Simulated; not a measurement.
Computed with an electronic-structure code, DFT PBE, scalar-relativistic, plane waves, PAW. Settings: cutoff 420 eV, Γ-centred meshes spaced at most about 0.3 Å⁻¹, and about 0.25 Å⁻¹ or finer for metals (2π included), Gaussian smearing. No spin polarisation.

All energies are static (0 K, no zero-point motion).

Compare these two cells of BeZn₂Te₃, each relaxed at this level.

A.

```
CELL_PARAMETERS angstrom
3.96896 0.00000 0.00000
-1.98448 3.43722 0.00000
0.00000 0.00000 9.85970
ATOMIC_POSITIONS crystal
Be 0.00000 0.00000 0.50000
Zn 0.66667 0.33333 0.82942
Zn 0.33333 0.66667 0.17058
Te 0.33333 0.66667 0.64869
Te 0.66667 0.33333 0.35131
Te 0.00000 0.00000 0.00000
```

B.

```
CELL_PARAMETERS angstrom
4.25084 0.00000 0.00000
-2.12542 3.68133 0.00000
0.00000 0.00000 10.43358
ATOMIC_POSITIONS crystal
Be 0.33333 0.66667 0.66720
Zn 0.00000 0.00000 0.99410
Zn 0.66667 0.33333 0.34131
Te 0.33333 0.66667 0.90173
Te 0.66667 0.33333 0.59700
Te 0.00000 0.00000 0.24867
```

Question: Which is lower in energy, and by how much?

Answer: B is lower, by 0.35 eV/atom. A has Be and Zn ordered on rock salt sites, space group P-3m1 (No. 164), 22.4 Å³/atom and no gap on its mesh; B has Be and Zn ordered on zinc blende sites, space group P3m1 (No. 156), 27.2 Å³/atom and a gap of 1.61 eV. Counting Te atoms around Be and Zn (those within 1.25 times the shortest such distance or 1.15 times the sum of covalent radii), A has Be 6, Zn 6 and B has Be 4, Zn 4. The lower one is the more open, so pressure narrows the difference. In A, Be is surrounded by 6 Te at 2.72 Å; Zn has 6 Te at 2.84–2.90 Å; Te on a site of symmetry 3m has 3 Be at 2.72 Å and 3 Zn at 2.90 Å; 1 more site not described. In B, Be has 4 Te at 2.45–2.56 Å; Zn on its first site is surrounded by 4 Te at 2.64–2.66 Å; around Te on its first site lie 1 Be at 2.45 Å and 3 Zn at 2.64 Å; 3 more sites not described. Both come from invented guesses. Shaken at random and relaxed again, B came back. Checks on B: no imaginary mode on a 2×2×1 q mesh.

These runs have no spin–orbit coupling, which can matter for Te. Kohn–Sham gaps at this level usually fall short of measured ones. The missing spin–orbit coupling can work the other way here. Cells without such a test can be saddle points.
